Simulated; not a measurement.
Method: DFT PBE, scalar-relativistic, plane waves, PAW. All cells share a 420 eV cutoff and Γ-centred k meshes spaced at most about 0.3 Å⁻¹ (about 0.25 or finer for metals, 2π included). Spin is collinear.

All energies are static (0 K, no zero-point motion).

Compare these two cells of VMo3S8, each relaxed at this level.

A. (parallel moments up to 0.8 μB)

```yaml
crystal:
  lattice:
    - [3.18444, 0.00000, 0.00000]
    - [-1.59222, 2.75780, 0.00000]
    - [0.00000, 0.00000, 28.76219]
  atoms:
    - { symbol: V, position: [0.00000, 0.00000, 0.50000] }
    - { symbol: Mo, position: [0.00000, 0.00000, 0.00000] }
    - { symbol: Mo, position: [0.33333, 0.66667, 0.25499] }
    - { symbol: Mo, position: [0.33333, 0.66667, 0.74501] }
    - { symbol: S, position: [0.00000, 0.00000, 0.20066] }
    - { symbol: S, position: [0.00000, 0.00000, 0.69069] }
    - { symbol: S, position: [0.33333, 0.66667, 0.94567] }
    - { symbol: S, position: [0.33333, 0.66667, 0.44830] }
    - { symbol: S, position: [0.00000, 0.00000, 0.30931] }
    - { symbol: S, position: [0.00000, 0.00000, 0.79934] }
    - { symbol: S, position: [0.33333, 0.66667, 0.05433] }
    - { symbol: S, position: [0.33333, 0.66667, 0.55170] }
```

B. (parallel moments up to 0.8 μB)

```yaml
crystal:
  lattice:
    - [3.18470, 0.00000, 0.00000]
    - [-1.59235, 2.75803, 0.00000]
    - [0.00000, 0.00000, 28.92589]
  atoms:
    - { symbol: V, position: [0.00000, 0.00000, 0.00000] }
    - { symbol: Mo, position: [0.00000, 0.00000, 0.50000] }
    - { symbol: Mo, position: [0.00000, 0.00000, 0.24485] }
    - { symbol: Mo, position: [0.00000, 0.00000, 0.75515] }
    - { symbol: S, position: [0.33333, 0.66667, 0.05142] }
    - { symbol: S, position: [0.33333, 0.66667, 0.55401] }
    - { symbol: S, position: [0.66667, 0.33333, 0.19084] }
    - { symbol: S, position: [0.66667, 0.33333, 0.70114] }
    - { symbol: S, position: [0.66667, 0.33333, 0.29886] }
    - { symbol: S, position: [0.66667, 0.33333, 0.80916] }
    - { symbol: S, position: [0.33333, 0.66667, 0.94858] }
    - { symbol: S, position: [0.33333, 0.66667, 0.44599] }
```

Question: Which is lower in energy, and by how much?

Answer: They are level within the accuracy (under 1 meV/atom apart). A has V and Mo ordered on 2H molybdenite sites, space group P-6m2 (No. 187), 21.0 Å³/atom and no gap on its mesh; B has space group P-6m2 (No. 187), 21.2 Å³/atom and no gap. In A, around V lie 6 S at 2.36 Å; around Mo on a site of symmetry -6m2 lie 6 S at 2.41 Å; S on its first site has 3 Mo at 2.41 Å; 4 more sites not described. In B, V has 6 S at 2.36 Å; Mo on a site of symmetry -6m2 has 6 S at 2.41 Å; S on its first site is surrounded by 3 V at 2.36 Å; 4 more sites not described. Both come from invented guesses. Shaken at random and relaxed again, A came back. Checks on B: no imaginary mode at Γ (other wave vectors untested).

For metals, differences of a few meV/atom aren't resolved. No dispersion correction is applied, so the spacing and binding between layers, chains or molecules are poorly described (P-6m2 at 21.0 Å³/atom, P-6m2 at 21.2 Å³/atom), and this can change margins and order among such cells. No Hubbard U is applied to the 3d shell of V. The magnetic state reached may not be the lowest. Cells without such a test can be saddle points. Some types were kept out of the candidates beforehand, so the set may lack a known form.
